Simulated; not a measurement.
**SiO: rattling a relaxed structure**

The calculation used DFT PBE, scalar-relativistic, plane waves, PAW. Cutoff 420 eV; k points 6×12×8 on the computed 8-atom cell (Γ-centred); Gaussian smearing, width 0.02 eV; no spin polarisation.

The cell below (8 atoms, Pnma (No. 62)) is relaxed within its symmetry. It is a trial structure, and others of SiO can lie lower.

```
CELL_PARAMETERS angstrom
7.47653 0.00000 0.00000
0.00000 2.94214 0.00000
0.00000 0.00000 4.34059
ATOMIC_POSITIONS crystal
Si 0.11871 0.25000 0.10216
Si 0.88129 0.75000 0.89784
Si 0.38129 0.75000 0.60216
Si 0.61871 0.25000 0.39784
O 0.77240 0.25000 0.70578
O 0.22760 0.75000 0.29422
O 0.72760 0.75000 0.20578
O 0.27240 0.25000 0.79422
```

For the test it was strained at random by about 1.5 %, the atoms were moved at random (σ = 0.10 Å), and all was relaxed without symmetry on a coarse k mesh with 0.1 eV smearing.

**Question.** Is the structure stable against such a distortion?

**Answer.** It returns to Pnma (No. 62), within 1 meV/atom of the start's energy. No instability shows in this cell, though one random start can't exclude a very soft mode.

Cost: 3 runs of about 2.1 core-minutes in all, on Intel Xeon 6975P-C (Granite Rapids) (shared hosts).